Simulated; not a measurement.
# RaF2 (fluorite): zero-pressure volume and bulk modulus with PBE + D3(BJ)

The task here is to estimate one member of a computed series from the others.

Program: an electronic-structure code. Level of theory: DFT PBE + D3(BJ), scalar-relativistic, plane waves, PAW. These are calculated values, not measurements.

1 further run of the same task is left out (it didn't finish).

**The structure to begin with**

The structure is cubic, space group Fm-3m (No. 225). The conventional cell has a = 6.368 Å, b = 6.368 Å, c = 6.368 Å, α = 90.00°, β = 90.00°, γ = 90.00°. Around Ra (site symmetry m-3m) lie 8 F at 2.76 Å. Around F (site symmetry -43m) lie 4 Ra at 2.76 Å.

Structure file:

```
Ra F
1.0
     0.00000    3.18400    3.18400
     3.18400    0.00000    3.18400
     3.18400    3.18400    0.00000
Ra F
1 2
Direct
  0.00000 0.00000 0.00000
  0.25000 0.25000 0.25000
  0.75000 0.75000 0.75000
```

At PBE, an earlier run found 1.87 GPa for this cell of 21.519 Å³/atom (6×6×6 mesh), mesh gap 6.09 eV.

Set-up of the first run:

input.yaml

```yaml
crystal:
  lattice:
    - [0.0, 3.1840005424, 3.1840005424]
    - [3.1840005424, 0.0, 3.1840005424]
    - [3.1840005424, 3.1840005424, 0.0]
  atoms:
    - { symbol: Ra, position: [0.0, 0.0, 0.0] }
    - { symbol: F, position: [0.25, 0.25, 0.25] }
    - { symbol: F, position: [0.75, 0.75, 0.75] }
basis:
  ecutwfc: 600
  ecutrho_ratio: 5
kpoints:
  mp_grid: { grid: [6, 6, 6] }
hamiltonian:
  xc: pbe
  dispersion: d3bj
scf:
  occupations: { method: gaussian, width: 0.05 }
output:
  forces: true
  stress: true
  eigenvalues: true
```

Started as:

```bash
$ dft run input.yaml --threads 4 --pin off --max-ram 6144MiB --backend cpu --events-out ev --progress --plain --runs-dir out
```

Among the steps run: At the given cell; Stepping to 21.645 Å³/atom; Stepping to 21.874 Å³/atom; Volume × 0.98 of the new zero; Volume × 1.02 of the new zero; Volume × 0.96 of the new zero; Volume × 1.04 of the new zero.

One of the session's tables, all rows but one given; the rest of the session is left out.

It belongs to the step «Energy and pressure against volume». 

| volume (Å³/atom) | energy (meV/atom) | pressure (GPa) |
| --- | --- | --- |
| 20.999 | 6.10 | 2.32 |
| 21.436 | ? | ? |
| 21.874 | 0.00 | 0.00 |
| 22.311 | 1.35 | -0.97 |
| 22.749 | 5.21 | -1.84 |

Estimate the missing values for volume (Å³/atom) = 21.436.

Worked estimate for «energy (meV/atom)». A straight line through the neighbours (20.999, 6.10) and (21.874, 0.00) gives 6.10 + (0.00 − 6.10) × (21.436 − 20.999) / (21.874 − 20.999) = 3.05; a parabola fitted to 3 rows on both sides gives 1.59.

**Answer.** energy (meV/atom): 1.47; pressure (GPa): 1.09. In «energy (meV/atom)» the line misses by +1.58 and the parabola by +0.12.

Run times: 8 of the runs behind this (inputs of 3 atoms) needed 0.86 to 0.94 s of wall time each (median 0.89 s), on 4 threads of Arm Neoverse V2. Of these: PBE single point, 0.88 s. The hosts were shared with other jobs. The program was a development build.
